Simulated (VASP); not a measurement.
## VN: work function with PBE

VN, a slab with vacuum:

```
V N
1.0
     2.91249    0.00000    0.00000
     0.00000    2.91249    0.00000
     0.00000    0.00000   30.15220
V N
6 6
Direct
  0.00000 0.00000 0.32925
  0.50000 0.50000 0.39531
  0.00000 0.00000 0.46722
  0.50000 0.50000 0.53038
  0.00000 0.00000 0.60518
  0.50000 0.50000 0.66633
  0.50000 0.50000 0.32925
  0.00000 0.00000 0.39469
  0.50000 0.50000 0.46419
  0.00000 0.00000 0.53475
  0.50000 0.50000 0.60216
  0.00000 0.00000 0.67542
```

The cell was built by a generator and needn't be a form met in nature.

| Quantity | Value |
| --- | --- |
| Program | VASP 6.6.1 |
| Task | work function |
| Functional | PBE |
| Potentials or basis | VASP PAW PBE potentials, release 64 (V_sv, N) |
| Cutoff | 520 eV |
| k mesh | 11 × 11 × 1 |
| Occupations | methfessel-paxton, width 0.1 eV |
| Spin | no spin polarisation |
| Dipole correction | yes |
| Further INCAR settings | ALGO = Fast; EDIFF = 1e-06 |

The largest force is 1.830 eV/Å. The band gap on the k mesh is none (metal or under the smearing width). The work function of the upper face is 3.88 eV. The work function of the lower face is 3.36 eV.

Forces on the atoms (eV/Å):
```
V    0.000  0.000  1.830
V    0.000  0.000  0.003
V    0.000  0.000 -0.008
V    0.000  0.000 -0.007
V    0.000  0.000  0.019
V    0.000  0.000  0.002
N    0.000  0.000 -1.825
N    0.000  0.000 -0.010
N    0.000  0.000  0.006
N    0.000  0.000 -0.009
N    0.000  0.000 -0.015
N    0.000  0.000  0.013
```

Levels at points of the mesh, in eV from the Fermi level:
```tsv
k point	band 51	band 52	band 53	band 54	band 55	band 56	band 57	band 58
(0.00, 0.00, 0.00)	-2.25	-2.16	-1.75	-1.49	-1.10	-1.10	-0.42	-0.38
```

Run time: 3.7 min on 4 MPI ranks on AMD EPYC 9R45 (Zen 5), with other jobs on the host, peak memory 0.5 GiB a rank.

Caveat: the run has no spin polarisation. With open d or f shells a metallic result of PBE can be an artefact of self-interaction; +U or a hybrid may open a gap.
